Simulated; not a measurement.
Input and output of a single-point calculation on In2BiSb, ordered on the zincblende lattice (R3m) with 4 atoms a cell (a PAW code, r2SCAN). The cell was relaxed with r2SCAN and then strained (isotropic -5.73 % on every length), with the atoms relaxed again with r2SCAN; k points keep the names of the unstrained zone.

The input:
```yaml
crystal:
  lattice:
    - [2.2194114322, 1.2813777878, 7.2418716629]
    - [-2.2194114322, 1.2813777878, 7.2418716629]
    - [0.0, -2.5627555756, 7.2418716629]
  atoms:
    - { symbol: Sb, position: [-0.0007639439, -0.0007639439, -0.0007639439] }
    - { symbol: Bi, position: [0.5006776154, 0.5006776154, 0.5006776154] }
    - { symbol: In, position: [0.6271730923, 0.6271730923, 0.6271730923] }
    - { symbol: In, position: [0.1229132361, 0.1229132361, 0.1229132361] }
kpoints:
  mp_grid: { grid: [6, 6, 6] }
  band_path:
    path:
      - [0.0, 0.0, 0.0]
      - [-0.5, -0.5, -0.5]
      - [-0.5, -0.1875385422, -0.8124614578]
      - [-0.1875385422, 0.1875385422, -0.5]
      - [0.0, 0.0, -0.5]
      - [0.0, 0.3437692711, -0.3437692711]
      - [-0.3437692711, 0.0, -0.6562307289]
      - [-0.5, 0.0, -0.5]
      - [-0.025391, -0.025391, -0.025391]
    npoints: 1
hamiltonian:
  xc: r2scan
scf:
  occupations: { method: fermi_dirac, width: 0.02 }
  n_extra_bands: 5
output:
  forces: true
  stress: true
  eigenvalues: true
```

Run as `dft run input.yaml --threads 4 --pin off --max-ram 3686MiB --backend cpu --events-out ev --progress --plain --runs-dir out`. Wall time 3.8 s on 4 threads of AMD EPYC 9R45 (Zen 5), with other jobs on the host; peak host memory 0.87 GiB.

Abridged output:
```
Pseudopotential: Sb, paw, valence charge 15, recommended cutoff 500 eV (meta_gga)
Pseudopotential: Bi, paw, valence charge 15, recommended cutoff 500 eV (meta_gga)
Pseudopotential: In, paw, valence charge 13, recommended cutoff 500 eV (meta_gga)
Functional definition: r2SCAN
Crystal: 4 atoms, lattice volume = 123.571 Å³
Basis set: ecut = 500 eV, 3039 PW (Γ), FFT grids on a1−a3, a2−a3, a3
Bands: 33, of which v1, the nominal top of the filled ones, is band 28 counted from 1 (27 counted from 0)
Symmetry: 6 space group operations
Space group: R3m (ITA 160)
k-points: 32 of 216 (time reversal used)
SCF iter   1: HF=-30133.741167 eV  Δρ=5.98e-3  dr2=2.70e-2
preconditioner: auto → Resta (q_TF=auto, 2.391 Å⁻¹)  ε∞=2.8  [σ=0.020 eV  ℏωp=22.7 eV]
SCF iter   2: HF=-30133.772491 eV  Δρ=2.32e-3  dr2=3.71e-3
SCF iter   3: HF=-30133.773034 eV  Δρ=6.98e-4  dr2=5.23e-4
SCF iter   4: HF=-30133.773130 eV  Δρ=1.85e-4  dr2=6.43e-5
SCF iter   5: HF=-30133.773120 eV  Δρ=7.88e-5  dr2=1.54e-5
SCF iter   6: HF=-30133.773120 eV  Δρ=1.99e-5  dr2=8.46e-7
SCF iter   7: HF=-30133.773121 eV  Δρ=6.57e-6  dr2=1.20e-7
SCF iter   8: HF=-30133.773121 eV  Δρ=1.45e-6  dr2=4.88e-9
SCF 1 converged in 8 iterations: F = -30133.773121 eV  dr2 = 4.88e-9
NSCF: frozen V_eff on 9 k-points
SCF converged after 8 iterations
Free energy (F): -30133.773121 eV
Internal energy: -30133.772831 eV  (E = F + TS)
E sigma→0 (E₀):  -30133.772976 eV
Entropy (-TS):   -0.000290 eV (-0.073 meV/atom)
Fermi energy:    9.330572 eV
--- Forces (eV/Å), atoms counted from 1 ---
  atom   1  Sb      0.00000      0.00000    -0.00192
  atom   2  Bi      0.00000      0.00000    -0.00374
  atom   3  In      0.00000      0.00000      0.00380
  atom   4  In      0.00000      0.00000      0.00186
--- Stress (GPa, compression-positive) ---
       10.629801       0.000000       0.000000
        0.000000      10.629801       0.000000
        0.000000       0.000000      10.619560
  P = ⅓ Tr σ = 10.6264 GPa (106.264 kbar)
--- Band table (eV; the first three rows and the last of 32) ---
  k-point 0: bands = […, 2.6888, 7.8687, 7.8687, 9.2101, 9.2982, 9.2982, 9.3443, 9.9808, 12.3217, 12.3217, …]
  k-point 1: bands = […, 2.8247, 6.2757, 6.8099, 7.5178, 8.5772, 8.5851, 11.0574, 11.2090, 12.0913, 13.1165, …]
  k-point 2: bands = […, 2.8356, 4.4725, 5.2707, 6.9867, 7.2657, 7.6437, 10.9989, 11.4341, 12.4731, 14.1837, …]
  k-point 31: bands = […, 4.8322, 5.3196, 8.1614, 8.1614, 8.7428, 8.7428, 10.2313, 10.3530, 13.0135, 13.0135, …]
```

The rows of the band table are 0: (0, 0, 0) = Γ, 1: (0, 0, 1/6), 2: (0, 0, 1/3), 31: (-1/2, -1/2, -1/2) = T.

The file bands.tsv (bands near the Fermi energy, numbered from 0, rounded):
```tsv
# k_distance	band_23	band_24	band_25	band_26	band_27	band_28	band_29	band_30	band_31
# fermi_ev = 9.330572
# [0, 0, 0] at k_distance = 0.000000
# [-0.5, -0.5, -0.5] at k_distance = 0.433809
# [-0.5, -0.1875385422, -0.8124614578] at k_distance = 1.318392
# [-0.1875385422, 0.1875385422, -0.5] at k_distance = 1.625173
# [0, 0, -0.5] at k_distance = 2.156098
# [0, 0.3437692711, -0.3437692711] at k_distance = 2.664381
# [-0.3437692711, 0, -0.6562307289] at k_distance = 2.958080
# [-0.5, 0, -0.5] at k_distance = 3.400371
# [-0.025391, -0.025391, -0.025391] at k_distance = 4.260179
# levels_relative_to = fermi_ev
0.000	-1.462	-1.462	-0.120	-0.032	-0.032	0.014	0.650	2.991	2.991
0.434	-4.011	-1.169	-1.169	-0.588	-0.588	0.901	1.022	3.683	3.683
1.318	-6.383	-4.058	-3.705	-2.461	-2.290	1.868	2.124	4.601	4.789
1.625	-6.383	-4.058	-3.705	-2.461	-2.290	1.868	2.124	4.601	4.789
2.156	-6.157	-3.467	-3.320	-2.551	-2.057	1.548	1.918	4.032	4.110
2.664	-6.373	-4.162	-3.657	-2.569	-2.265	1.683	2.964	3.600	4.852
2.958	-6.373	-4.162	-3.657	-2.569	-2.265	1.683	2.964	3.600	4.852
3.400	-6.585	-2.999	-2.951	-1.374	-1.345	0.550	1.078	1.336	3.978
4.260	-1.461	-1.461	-0.254	-0.036	-0.036	0.135	0.654	2.995	2.995
```
In order the rows are Γ, T, H₂, H₀, L, S₀, S₂, F, Γ–T (0.05).

The r2SCAN gap is direct at Γ: 0.05 eV. (This is within a few times the smearing of 0.02 eV, so the filling near the edges can be smeared.) The gap is the least over the mesh and the extra points. The mean pressure is +10.63 GPa (compression positive), so r2SCAN would enlarge the cell's volume.

All values are calculated for a non-magnetic cell, which may be hypothetical.

Spin-orbit coupling is left out; in compounds of Pb, Bi, Tl or Hg it can lower a gap by up to about 1 eV, split its edges or invert the bands.

Gaps or overlaps of about a tenth of an eV are at the limit of these meshes: between the points read a gap can be smaller or closed.
